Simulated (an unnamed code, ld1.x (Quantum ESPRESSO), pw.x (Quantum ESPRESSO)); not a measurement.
# Equation-of-state test of one TM potential (Al (Z = 13))

```
Element                 : Al
Generator               : ld1.x (Quantum ESPRESSO) 7.5
Type                    : norm-conserving Troullier–Martins (Kleinman–Bylander form)
Functional              : PBEsol
Relativity              : scalar-relativistic
Frozen core             : [Ne]
Valence charge          : 3
Reference configuration : 3s2 3p1
Partial waves           : 3p (bound): rc 2.70 bohr; 3d channel at 0.4 Ry: rc 2.20 bohr; 3s (bound): rc 1.40 bohr
Local potential         : the s channel
Core correction         : Bessel-smoothed model core inside 1.25 bohr
```

Atomic tests: cutoffs needed: 35 Ry and 70 Ry (the cutoffs (Ry, on a coarse ladder) from which the occupation-weighted sum of valence levels, in a spherical-Bessel basis at the reference potential, stays within 10 and 1 mRy of its value at 400 Ry); ghost test: no extra level below or beside the all-electron valence levels (p, d, s, f tested) (spherical-Bessel basis up to 400 Ry, 20 bohr box); largest excitation error: +17 meV (all-electron minus pseudo) for 3s1 3p0, out of 7 test configurations.

Crystal test: fcc Al in pw.x 7.5, no spin, 14³ k-points, Fermi–Dirac smearing 0.01 Ry, cutoffs 85/340 Ry. The reference is all-electron LAPW (unnamed code) with the same functional, mesh and smearing; V0 and B0 come from Birch–Murnaghan fits to the pressures at five volumes. Errors are pseudo minus all-electron; Δ is the rms difference of the E(V) curves that follow from these fits, minima aligned, over ±6 % about the mean V0. Mesh and smearing are coarse, so the numbers serve the comparison and aren't converged zero-temperature values; the lattice is a test structure that the element need not adopt.

| V (Å³/atom) | P all-electron (GPa) | P pseudo (GPa) |
| --- | --- | --- |
| 15.397 | 4.49 | 3.10 |
| 15.802 | 2.01 | 0.73 |
| 16.207 | -0.16 | -1.32 |
| 16.612 | -2.03 | -3.10 |
| 17.017 | -3.66 | -4.64 |

All-electron: a0 = 4.015 Å (V0 = 16.18 Å³/atom), B0 = 81.2 GPa.

Pseudopotential: mean pressure error (GPa): -1.18; a0 (Å): 3.995; a0 error (%): -0.49; B0 error (%): +1.6; Δ (meV/atom): 4.2.

Question: At the middle volume, how do free energy and pressure move when the wave cutoff is lowered (ecutrho kept at four times it)?

Answer:

```
cutoff (Ry)  shift of F (meV/atom)  shift of P (GPa)
         38                  +33.4             -0.99
         51                  +23.2             -0.20
         68                   +5.9             -0.40
```

The run at the middle volume (104 k-points, 6 iterations) took about 8.8 s on one core of a shared host (Neoverse-V1, 32 threads, 247 GiB, load 28).
